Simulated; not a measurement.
## LDA, PBE, PBEsol and r²SCAN on BeS

```xyz
2
Lattice="0.0000 2.3145 2.3145 2.3145 0.0000 2.3145 2.3145 2.3145 0.0000" Properties=species:S:1:pos:R:3 pbc="T T T"
Be    0.0000    0.0000    0.0000
S     2.3145    2.3145    2.3145
```

Atoms are numbered in the order listed.

The cell was built from the rocksalt type and relaxed in the same program, and has space group Fm-3m; it needn't be a known or the stable phase.

One fixed cell is solved with several functionals by full-potential LAPW, scalar-relativistically. A positive pressure means that the functional wants a larger cell.

The runs use a Γ-centred 13×13×13 k mesh, Fermi–Dirac smearing of 0.08 eV, basis error target 1 meV/atom, no spin polarisation.

Order the settings by the pressure that they give at this fixed cell, lowest first.
A. PBEsol
B. PBE
C. LDA
D. r²SCAN

C (-5.19 GPa), A (-2.76 GPa), B (0.04 GPa), D (0.45 GPa).

```csv
setting,P (GPa),gap over the k mesh and a high-symmetry path (eV),"lowest level at Γ above −25 eV, from the valence-band top or, without a gap, the Fermi level (eV)"
PBE,0.04,0.97,-15.13
LDA,-5.19,0.95,-15.10
PBEsol,-2.76,0.94,-15.15
r²SCAN,0.45,1.33,-15.80
```

Timing: 4 timed runs behind this (inputs of 2 atoms) took 4.9 to 7.3 s of wall time each, on one thread of Arm Neoverse V1. Launch command: `dft run input.yaml --threads 1 --pin off --max-ram 2048MiB --backend cpu --events-out ev --progress --plain --runs-dir out`. The hosts were shared with other jobs. The program was a development build.
